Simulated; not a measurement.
BaO, CsCl type, relaxed with r2SCAN: the symmetry is Pm-3m (No. 221, cubic); conventional cell a = 3.319 Å, 18.28 Å³ an atom. Around Ba lie 8 O at 2.87 Å; around O lie 8 Ba at 2.87 Å. One-shot G0W0@PBE on a 4×4×4 mesh (contour deformation, no spin-orbit coupling), from a PBE gap of 1.855 eV over the mesh points (the G0W0 gap is direct on the mesh); the number N of bands summed and the screening cutoff rise together. Spin-unpolarised throughout. Whether this structure exists isn't addressed.

```csv
N,cutoff (eV),1000/N,G0W0 gap (eV)
67,80,14.925,2.779
145,140,6.897,2.867
```

**Question.** Lay a straight line in 1000/N through these rows.

**Answer.** The slope is -0.0110 eV per unit of 1000/N and the intercept 2.943 eV.

**Question.** Predict the gap at N = 260 (210 eV).

**Answer.** 2.943 + (-0.0110) × 3.846 = 2.901 eV; the run gives 2.974 eV, +0.073 eV from the line.

**Question.** With that run's result added, what limit do the last two rows suggest?

**Answer.** Their slope is (2.974 − 2.867)/(3.846 − 6.897) = -0.0351, which meets 1/N = 0 at 3.11 eV, against 2.943 eV from the first line. The slope steepens, so 1/N isn't yet asymptotic and the true limit probably lies higher still; the k mesh isn't extrapolated.

Spin-orbit coupling is left out.

Timing: 3 timed runs behind this (inputs of 2 atoms) needed 3.4 to 31 s of wall time each, on 2 threads of Arm Neoverse V1. Launch command: `dft run input.yaml --threads 2 --pin off --max-ram 3686MiB --backend cpu --events-out ev --progress --plain --runs-dir out`. The hosts were shared with other jobs. The program was a development build.
